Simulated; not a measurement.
## Surface calculation: CsCl ZrOs (110), 2 layers

The slab is cut from the CsCl crystal, which needn't be the stable phase, as relaxed on PAW files (17.68 Å³/atom), with 16 Å of vacuum and a dipole correction:

```yaml
crystal:
  lattice:
    - [3.28234, 0.00000, 0.00000]
    - [0.00000, 4.64193, 0.00000]
    - [0.00000, 0.00000, 18.32100]
  atoms:
    - { symbol: Zr, position: [0.75000, 0.00000, 0.43666] }
    - { symbol: Os, position: [0.25000, 0.50000, 0.43666] }
    - { symbol: Zr, position: [0.75000, 0.50000, 0.56334] }
    - { symbol: Os, position: [0.25000, 0.00000, 0.56334] }
```

All numbers are PBE results (scalar-relativistic) from the program, with a Γ-centred 11×8×1 k mesh, Fermi–Dirac smearing of 0.08 eV, no spin polarisation. Methods: LAPW: all electrons, basis error target 1 meV/atom; PAW: frozen-core files, cutoff 420 eV.

The bulk energy comes from a cell in the slab's orientation on a 11×8×8 mesh. The surface energy is (E(slab) − N·E(bulk))/2A at zero smearing, the mean of both faces; thin slabs carry quantum-size effects.

Spin–orbit coupling is left out, which matters for the heavy atoms. The cell is 1×1, so reconstructions are forbidden, and in slabs of four or five layers the relaxations can be far larger than at a real surface.

Q: As cut, the LAPW slab lies 4.320 eV above 4 atoms of bulk. What surface energy is that?

A: Over two faces of 15.24 Å² it is 141.8 meV/Å², and times 16.02 J/m² per eV/Å² that gives γ = 2.272 J/m².

```json
{"method": "LAPW", "γ as cut (J/m²)": "2.272", "γ relaxed (J/m²)": "?", "Φ as cut (eV)": "?", "Φ relaxed (eV)": "4.10"}
```

Q: Give the missing entry: row "LAPW", column "γ relaxed (J/m²)".

A: 2.074.

Q: Give the missing entry: row "LAPW", column "Φ as cut (eV)".

A: 4.34.

Q: How do the spacings between the planes relax?

A: From the bottom face up: d12 -8.4 % of 2.321 Å. The outer plane rumples by 0.208 Å.

Q: What changes if the images along the normal are cut off in place of the dipole correction?

A: LAPW then gives: no gap, work function 4.10 eV; PAW: no gap, work function 4.10 eV.

Q: What changes if the vacuum is set to 11 Å?

A: LAPW then gives: no gap, work function 4.09 eV; PAW: no gap, work function 4.09 eV. The program warns that the vacuum is too thin.

Cost: 10 timed runs behind this (inputs of 4 atoms) took 13 s to 10 min of wall time each (median 2.5 min), on one thread of Arm Neoverse V1. Launch command: `dft run input.yaml --threads 1 --pin off --max-ram 3584MiB --backend cpu --events-out ev --progress --plain --runs-dir out`. The hosts were shared, and the program was a development build.
